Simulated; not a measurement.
Start of a relaxation of Y3NbO:

Space group P-6m2 (No. 187). a = 4.384 Å, b = 4.384 Å, c = 5.261 Å, α = 90.00°, β = 90.00°, γ = 120.00°
```csv
atom,site,symmetry,x,y,z
Y,2i,3m.,0.6667,0.3333,0.2489
Y,1a,-6m2,0.0000,0.0000,0.0000
Nb,1b,-6m2,0.0000,0.0000,0.5000
O,1c,-6m2,0.3333,0.6667,0.0000
```

Theory: DFT PBE, scalar-relativistic, plane waves, PAW. Cutoff 420 eV, Gaussian smearing, Γ-centred meshes. Cell and atoms relax first on a coarse mesh and then on a finer one. In between, the cell is made exact in the group found at 0.06 Å. In metals the finer mesh still leaves noise of several meV/atom or more. The steps can't lower the symmetry of their start. No spin polarisation.

A guess keeps its type if space group and coordination stay and the shape of the cell changes little (axis ratios within about 15 %, angles within 6°); the volume may change.

Q: Does it keep its structure type, or change into something else?

A: It doesn't keep its type. The symmetry stays P-6m2 (No. 187). The volume per atom grows by 52.3 %, from 17.5 to 26.7 Å³. The shortest distance goes from 2.53 Å (Y–O) to 2.10 Å (Y–O). The ratio c/a of the conventional cell changes by a factor of 2.67. Counting neighbours within 15 % of an atom's shortest distance, the start has Nb 8, O 9, Y 11 and the end Nb 6, O 3, Y 3. In detail, at the end Y on a site of symmetry 3m is surrounded by 3 Nb at 3.12 Å, 6 Y at 3.64 Å, 3 O at 4.09 Å and 3 Y at 4.09 Å; around Nb lie 6 Y at 3.12 Å and 6 Nb at 3.64 Å; around O lie 3 Y at 2.10 Å; 1 more site not described.

```cif
data_structure
_symmetry_space_group_name_H-M 'P-6m2'
_symmetry_Int_Tables_number 187
_cell_length_a 3.6365
_cell_length_b 3.6365
_cell_length_c 11.6442
_cell_angle_alpha 90.000
_cell_angle_beta 90.000
_cell_angle_gamma 120.000
_cell_volume 133.35
loop_
_atom_site_label
_atom_site_type_symbol
_atom_site_symmetry_multiplicity
_atom_site_Wyckoff_symbol
_atom_site_fract_x
_atom_site_fract_y
_atom_site_fract_z
_atom_site_occupancy
Y1 Y 2 i 0.66667 0.33333 0.30184 1
Y2 Y 1 a 0.00000 0.00000 0.00000 1
Nb1 Nb 1 b 0.00000 0.00000 0.50000 1
O1 O 1 c 0.33333 0.66667 0.00000 1
```

The zero of energy is the elements' standard structures at the same level (O₂ as a molecule); no fitted shifts are applied.

Q: At what energy does it end?

A: −0.68 eV/atom.

The last run used a 12×12×4 mesh (in the run's order of axes) for its 5-atom cell and Gaussian smearing of 0.10 eV. The cell is a metal run without spin; a magnetic state may lie lower. Symmetry constrained the relaxation, so the result can be a saddle point. Another cell of Y3NbO relaxed alike, in Pm-3m, lies 293 meV/atom lower, so this cell isn't the stable form at this level.

Wall time of the runs with 5 atoms in the input, where recorded: PBE single point (2 runs), 5 to 16 s each; PBE cell relaxation (4 runs), 31 s to 3.5 min each. They ran on one thread of Arm Neoverse V2. Launch command: `dft run input.yaml --threads 1 --pin off --max-ram 2560MiB --backend cpu --events-out ev --progress --plain --runs-dir out`. The times give a sense of scale, and aren't a controlled comparison. The hosts were shared, and the program was a development build.
